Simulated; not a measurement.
# YCu: the effect of target pressure

The system is YCu.

```xyz
2
Lattice="0.0000 2.8780 2.8780 2.8780 0.0000 2.8780 2.8780 2.8780 0.0000" Properties=species:S:1:pos:R:3 pbc="T T T"
Y     2.8780    2.8780    2.8780
Cu    0.0000    0.0000    0.0000
```

The cell was built by a generator and needn't be a form met in nature.

Alike in all runs:

- Program: an electronic-structure code
- Task: relaxation of cell and atoms
- Functional: PBEsol
- Potentials or basis: built-in PAW
- Cutoff: 420 eV (not typed: the program's choice for these potentials)
- k mesh: 8 × 8 × 8
- Occupations: fermi-dirac, width 0.05 eV
- Spin: no spin polarisation

Each run relaxes the cell or the atoms first.

```tsv
target pressure	target pressure	relaxed volume (Å³/atom)
0 GPa	-	22.73
2 GPa	2 GPa	?
5 GPa	5 GPa	21.29
10 GPa	10 GPa	20.20
20 GPa	20 GPa	18.60
30 GPa	30 GPa	17.42
```

**Question.** What does the run with target pressure 2 GPa give?

**Answer.** Relaxed volume 22.10 Å³/atom.

Worked out: In Murnaghan's law V^(-B') rises as a straight line in P. The other rows fit best with B' = 3.5, V0 = 22.73 Å³/atom and B0 = 68 GPa, which gives 22.11 Å³/atom at 2 GPa, against the run's 22.10.

Caveats: the plane-wave basis is chosen anew once the cell has moved, so the energies of steps on either side of that aren't comparable; the PAW data sets come from PBE, with cores solved anew for the run's functional, which leaves a small shift of forces and pressure; the volume moved by over 15 % (some runs).

Cost: 6 timed runs behind this (PBEsol cell relaxation; inputs of 2 atoms) took 3.5 to 4.1 s of wall time each (median 3.7 s), on 2 threads of Intel Xeon Platinum 8488C (Sapphire Rapids). Launch command: `dft run input.yaml --threads 2 --pin off --max-ram 5632MiB --backend cpu --events-out ev --progress --plain --runs-dir out`. The hosts were shared with other jobs. The program was a development build.
